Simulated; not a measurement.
Computed with an electronic-structure code, DFT PBE, scalar-relativistic, plane waves, PAW, and for the lanthanide a 4f-in-core norm-conserving potential. Several structures of Tm₂Te₃ from a search were relaxed, and the powder pattern of one of them was computed from 10° to 70° in 2θ (λ = 1.5406 Å).

Cu Kα1 powder pattern (kinematic, no thermal factors).
2θ (°) (relative intensity): 15.68 (17), 23.71 (9), 25.00 (8), 28.55 (100), 33.70 (8), 39.93 (46), 41.68 (37), 42.48 (4), 44.79 (8), 46.91 (2), 48.30 (6), 48.51 (1), 49.22 (1), 51.30 (20), 54.49 (5), 54.64 (2), 59.04 (1), 59.09 (14), 65.66 (15), 65.84 (1), 66.12 (1), 66.42 (1), 68.15 (17)

Question: Which structure gives it?
A. Space group R32 (No. 155), trigonal, a = 7.346 Å, c = 11.345 Å. Tm has 6 Te at 3.06–3.07 Å; Te is surrounded by 4 Tm at 3.06–3.07 Å.
B. Space group R-3m (No. 166), trigonal, a = 4.328 Å, c = 33.034 Å. Tm has 3 Te at 2.95 Å and 3 Te at 3.20 Å; Te on a site of symmetry 3m is surrounded by 3 Tm at 2.95 Å; around Te on a site of symmetry -3m lie 6 Tm at 3.20 Å.
C. Space group P-3m1 (No. 164), trigonal, a = 4.330 Å, c = 11.297 Å. Tm has 3 Te at 2.95 Å and 3 Te at 3.20 Å; Te on a site of symmetry -3m is surrounded by 6 Tm at 3.20 Å; Te on a site of symmetry 3m has 3 Tm at 2.95 Å.

Answer: C. Its strongest line, at 2θ = 28.55°, has d = λ/(2 sin θ) = 3.124 Å and is the (1 0 2) reflection of the conventional P-3m1 cell with a = 4.330 Å, c = 11.297 Å. The others have their strongest lines at 27.3° (R-3m); 34.0° (R32). In energy it is level with the lowest of those shown within the noise.

These are computed cells and needn't be stable.

The lanthanide is trivalent by construction, without f bands, f moments or other valences.

Run times: 3 of the runs behind this (PBE cell relaxation; inputs of 5 atoms) took 2.6 to 3.2 min of wall time each, on one thread of Arm Neoverse V2. Launch command: `dft run input.yaml --threads 1 --pin off --max-ram 2816MiB --backend cpu --events-out ev --progress --plain --runs-dir out`. The hosts were shared, and the program was a development build.
